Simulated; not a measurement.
## Reading a calculation: LaN in the zincblende structure

Level of theory: DFT, PBE, scalar-relativistic, no spin polarisation; plane waves to 420 eV with PAW datasets, Γ-centred 10×10×10 mesh, 0.05 eV Gaussian smearing; PAW files: the program's generated set soft_2.

The start was a prototype's sites filled with these elements. The Crystallography Open Database lists the compound in space group Fm-3m (rock salt), so this is a trial structure.

The relaxed structure (symmetry read at 0.01 Å). The structure is cubic, space group F-43m (No. 216). Conventional cell: a = 5.613 Å, b = 5.613 Å, c = 5.613 Å, α = 90.00°, β = 90.00°, γ = 90.00°. Around La (site symmetry -43m) lie 4 N at 2.43 Å. N (site symmetry -43m) has 4 La at 2.43 Å as nearest neighbours. (Shells end 15 % past the nearest neighbour.)

Results at this level of theory:

| Property | Result |
| --- | --- |
| Volume | 22.10 Å³/atom |
| Band gap | 1.17 eV |
| Smallest direct gap | 2.25 eV |
| Bader charges | La 1.70; N -1.70 e |
| f electrons (orthogonalised atomic orbitals) | La 0.26 |
| Formation energy from the elements (0 K, uncorrected) | -1.23 eV/atom |
| Bulk modulus (Birch–Murnaghan) | 86 GPa |
| Pressure derivative B0′ | 3.7 |
| Shear modulus (Hill) | 19.7 GPa |
| Young's modulus | 55 GPa |
| Poisson's ratio | 0.39 |
| Elastically stable | yes |

Q: Should it be a metal or an insulator?

A: Formal charges La³⁺, N³⁻ balance and leave closed shells on every ion, so a band insulator is expected, and the gap is 1.17 eV.

Q: What kind of gap is it?

A: It is indirect: 1.17 eV, against 2.25 eV for the smallest direct gap. Within 0.6 eV of the edges the projected states are 74 % N 2p at the top of the valence band and 51 % La 6s at the bottom of the conduction band. The valence edge mixes anion p with metal states, so the bond is partly covalent and the gap isn't a plain transfer from N to La.

Q: How ionic is it?

A: Bader charges against formal ones: La +1.70 (+3), N −1.70 (−3). The cations give up 57 % of the formal charge; Bader charges stay under formal ones because the anions' density reaches into the cations' basins, the more so the higher the formal charge and the softer the anion.

Q: How stiff is it, in energy terms?

A: B0·V0 = 86.2 GPa × 22.10 Å³ = 11.89 eV/atom sets the scale: near the minimum ΔE ≈ ½ B0 V0 x², with x = V/V0 − 1, and a pressure of 0.9 GPa squeezes the volume by about 1 %. At the ends of the curve: x = −5.5 % predicts 18.0 meV/atom and the run gives 19.6; x = +10.0 % predicts 59.5 meV/atom and the run gives 51.2. The lopsidedness is anharmonic: atoms resist being pushed together more than being pulled apart.

Q: Which Debye temperature follows from the elastic moduli?

A: K = 86 GPa and G = 19.7 GPa (Hill). With a density of 5.744 g/cm³ (mean mass 76.5 u, 22.10 Å³/atom), K = 86.2 and G = 19.65 GPa from the unrounded constants, v_l = √((K + 4G/3)/ρ) = 4420 m/s and v_t = √(G/ρ) = 1850 m/s. The mean [(1/v_l³ + 2/v_t³)/3]^(−1/3) is 2090 m/s, and θ_D = (ħ/k_B)(6π²/V)^(1/3) v_m ≈ 220 K, with V the volume an atom.

Kohn–Sham gaps of semilocal functionals lie under measured ones, often by a third or more. Spin–orbit coupling, which matters for such heavy elements, is left out.

Wall times with 2 atoms in the input, where recorded: PBE single point (8 runs), 2.2 to 20 s each; PBE elastic-constant run, 66 s. They ran on 2 threads of Arm Neoverse N1. Launch command: `dft run input.yaml --threads 2 --pin off --max-ram 2662MiB --backend cpu --events-out ev --progress --plain --runs-dir out`. Each time covers all that its run computed. The hosts were shared, and the program was a development build.
